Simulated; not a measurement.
# LaP (rocksalt): exact exchange against the cheap answer (a further series)

One table from this session's results is given with a row withheld; the runs are named, their logs left out.

Method: DFT at several levels, plane waves, PAW.

## Starting point

It takes space group Fm-3m (No. 225, cubic). Conventional cell: a = 6.025 Å, b = 6.025 Å, c = 6.025 Å, α = 90.00°, β = 90.00°, γ = 90.00°. La (site symmetry m-3m) has 6 P at 3.01 Å as nearest neighbours. Around P (site symmetry m-3m) lie 6 La at 3.01 Å.

Structure file:

```xyz
2
Lattice="0.0000 3.0125 3.0125 3.0125 0.0000 3.0125 3.0125 3.0125 0.0000" Properties=species:S:1:pos:R:3 pbc="T T T"
La    3.0125    3.0125    3.0125
P     0.0000    0.0000    0.0000
```

An earlier run on this cell at PBE gave 1.07 GPa at 27.339 Å³/atom (8×8×8 mesh), metallic.

The cell stays fixed from here on.

Levels to run, all on a 6×6×6 mesh: HSE06 form (fraction 0.15); PBE0 form (fraction 0.2); HSE06 form (fraction 0.35, screening 0.3 Å⁻¹). Hardware: 4 threads of Arm Neoverse N1, shared host.

An earlier series ran PBE on this mesh: volume 27.339 Å³/atom, pressure 1.09 GPa, a metal on this mesh.

The first run:

input.yaml reads:

```yaml
crystal:
  lattice:
    - [0.0, 3.0124996987, 3.0124996987]
    - [3.0124996987, 0.0, 3.0124996987]
    - [3.0124996987, 3.0124996987, 0.0]
  atoms:
    - { symbol: La, position: [0.5, 0.5, 0.5] }
    - { symbol: P, position: [0.0, 0.0, 0.0] }
basis:
  ecutwfc: 420
  ecutrho_ratio: 4
kpoints:
  mp_grid: { grid: [6, 6, 6] }
hamiltonian:
  xc: { preset: hse06, exx: { coeff: 0.15, omega: 0.20787 } }
scf:
  occupations: { method: gaussian, width: 0.05 }
  n_extra_bands: 9
output:
  forces: true
  stress: true
  eigenvalues: true
  populations: true
  hubbard: { sites: [{ species: La, l: f }] }
  dos: { projected: true, de: 0.02 }
```

Launch:

```
$ dft run input.yaml --threads 4 --pin off --max-ram 6144MiB --backend cpu --events-out ev --progress --plain --runs-dir out
```

Steps of the session up to this table: HSE06 form (fraction 0.15); PBE0 form (fraction 0.2); HSE06 form (fraction 0.35, screening 0.3 Å⁻¹).

One table of the session follows, with a row left open; its other results are not shown here.

```
                                        level  pressure (GPa)
                         PBE (earlier series)             1.1
                   HSE06 form (fraction 0.15)             0.9
                     PBE0 form (fraction 0.2)             1.1
HSE06 form (fraction 0.35, screening 0.3 Å⁻¹)               ?
```

**Question.** Estimate the row for HSE06 form (fraction 0.35, screening 0.3 Å⁻¹).

The run gave: pressure (GPa): 1.0. In the column «pressure (GPa)» it lies between HSE06 form (fraction 0.15) (0.9) and PBE (earlier series) (1.1).

Exact exchange opens a gap in 2 of 3 runs, where PBE gives a metal. «metal» means no gap on the mesh; bands that overlap can still move apart without opening one. Gaps are over this coarse mesh alone, and total energies of different levels can't be compared. The program warned that the SCF threshold is loose for the stress of this hybrid run.

To keep in mind: Warnings in the runs' records: stress scf threshold loose, stress exchange threshold loose, filled band counts differ across k points.

Cost: 5 timed runs behind this (inputs of 2 atoms) took 0.78 to 29 s of wall time each (median 27 s), on 4 threads of Arm Neoverse N1. The machines were shared, so the times are rough. The program was a development build.
